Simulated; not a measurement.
Level of theory: DFT PBE, scalar-relativistic, plane waves, PAW. Cutoff 420 eV, Γ-centred meshes of about 0.25 Å⁻¹ or finer for metals and 0.3 Å⁻¹ for insulators (2π included), Gaussian smearing. No spin polarisation.

These are static total energies at zero pressure.

Two relaxed structures of Ga2Te2Pd:

A.

```
CELL_PARAMETERS angstrom
4.47474 0.00000 0.00000
-2.23737 3.87524 0.00000
0.00000 0.00000 7.72462
ATOMIC_POSITIONS crystal
Ga 0.00000 0.00000 0.33937
Ga 0.00000 0.00000 0.66063
Te 0.33333 0.66667 0.19295
Te 0.66667 0.33333 0.80705
Pd 0.00000 0.00000 0.00000
```

B.

```
CELL_PARAMETERS angstrom
4.79907 0.00000 0.00000
-2.39953 4.15611 0.00000
0.00000 0.00000 6.61286
ATOMIC_POSITIONS crystal
Ga 0.66667 0.33333 0.40299
Ga 0.33333 0.66667 0.71022
Te 0.33333 0.66667 0.29392
Te 0.66667 0.33333 0.83462
Pd 0.00000 0.00000 0.77045
```

Task: Which is lower in energy, and by how much?

Result: A is lower, by 17 meV/atom. A has space group P-3m1 (No. 164), 26.8 Å³/atom and no gap on its mesh; B has space group P3m1 (No. 156), 26.4 Å³/atom and no gap. Counting Te atoms around Ga and Pd (those within 1.25 times the shortest such distance or 1.15 times the sum of covalent radii), A has Ga 3, Pd 6 and B has Ga 4, Pd 3. In A, around Ga lie 1 Ga at 2.48 Å, 1 Pd at 2.62 Å and 3 Te at 2.82 Å; Te is surrounded by 3 Ga at 2.82 Å and 3 Pd at 2.98 Å; around Pd lie 2 Ga at 2.62 Å and 6 Te at 2.98 Å. In B, around Ga on its first site lie 4 Te at 2.85–2.86 Å, 3 Ga at 3.44 Å, 3 Pd at 3.69 Å and 1 Te at 3.76 Å; Te on its first site has 4 Ga at 2.75–2.86 Å; Pd has 3 Ga at 2.80 Å, 3 Te at 2.80 Å and 3 Ga at 3.69 Å; 2 more sites not described. Both come from trial cells of a structure search, whose lowest cell (Cmmm, 24.0 Å³/atom) lies 46 meV/atom below the lower of the two.

For metals, differences of a few meV/atom aren't resolved. Weakly bound directions are ill-defined at this level, which has no dispersion term (P3m1), and this can change margins and order among such cells. Spin–orbit coupling, which can matter for Te, is left out. Trial moments fell under 0.15 μB along the way in P-3m1 and P3m1; another start might hold them. Cells relaxed within their symmetry can be saddle points. Some structure types and database cells were kept out of the candidates from the start, so a known form may be missing.

Wall times with 5 atoms in the input, where recorded: PBE single point (2 runs), 13 to 35 s each; PBE cell relaxation (3 runs), 80 to 96 s each. They ran on one thread of Intel Xeon Platinum 8488C (Sapphire Rapids). Launch command: `dft run input.yaml --threads 1 --pin off --max-ram 2560MiB --backend cpu --events-out ev --progress --plain --runs-dir out`. Each time covers all that its run computed. The hosts were shared, so the times are rough. The program was a development build.
